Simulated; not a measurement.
Computed with DFT PBE, scalar-relativistic, plane waves, PAW. All cells share a 420 eV cutoff and Γ-centred k meshes spaced at most about 0.3 Å⁻¹ (about 0.25 or finer for metals, 2π included). No spin polarisation.

Each guess is relaxed in cell and atoms at zero pressure, on a coarse mesh first where it starts far from rest and then on a converged one. The steps can't lower the symmetry of the start, but it can rise. Energies are static (0 K, no zero-point motion).

Two unrelaxed guesses for B3Sb2P:

Guess 1.

```
CELL_PARAMETERS angstrom
-2.23440 2.23440 4.98868
2.23440 -2.23440 4.98868
2.23440 2.23440 -4.98868
ATOMIC_POSITIONS crystal
B 0.75000 0.25000 0.50000
B 0.25000 0.75000 0.50000
B 0.50000 0.50000 0.00000
Sb 0.67228 0.67228 0.00000
Sb 0.32772 0.32772 0.00000
P 0.00000 0.00000 0.00000
```

Guess 2.

```
CELL_PARAMETERS angstrom
4.06592 0.00000 0.00000
-2.03296 3.52119 0.00000
0.00000 0.00000 7.98673
ATOMIC_POSITIONS crystal
B 0.66667 0.33333 0.50000
B 0.00000 0.00000 0.00000
B 0.00000 0.00000 0.50000
Sb 0.33333 0.66667 0.24782
Sb 0.33333 0.66667 0.75218
P 0.66667 0.33333 0.00000
```

Question: Where do they end, and which end is lower?

Answer: Guess 2 ends lower, by 0.57 eV/atom. Guess 1: I4/mmm at 16.6 Å³/atom → I4/mmm at 14.5 Å³/atom; Guess 2: P-6m2 at 19.1 Å³/atom → P-6m2 at 16.4 Å³/atom. Counting B or Sb atoms around P (for each partner element, those within 1.25 times its shortest distance or 1.15 times the sum of covalent radii, where it is the nearest in units of that sum or under 1.3), the end of guess 1 has P 4 and the end of guess 2 has P 3. The end of guess 1 holds Sb–Sb nets (shortest 2.96 Å); the end of guess 2 holds B–B nets (shortest 1.84 Å). End of guess 1. Conventional cell: a = 2.955 Å, c = 19.970 Å. B on a site of symmetry -4m2 has 4 B at 2.09 Å and 4 Sb at 2.71 Å; Sb is surrounded by 5 B at 2.71–2.72 Å, 4 Sb at 2.96 Å and 4 P at 3.43 Å; P is surrounded by 4 B at 2.09 Å, 4 P at 2.96 Å and 8 Sb at 3.43 Å; 1 more site not described. End of guess 2. Conventional cell: a = 3.191 Å, c = 11.129 Å. B on its first site is surrounded by 3 B at 1.84 Å and 6 Sb at 2.80 Å; around Sb lie 6 B at 2.80 Å and 6 Sb at 3.19 Å; around P lie 3 B at 1.84 Å; 2 more sites not described.

Ends held by symmetry can be saddle points. Even the lowest of the cells shown lies +0.41 eV/atom against the elements. Weakly bound directions are ill-defined at this level, which has no dispersion term (P-6m2), and this can change margins and order among such cells. Spin–orbit coupling, which can matter for Sb, is left out. Some types were kept out of the candidates beforehand, so the set may lack a known form.
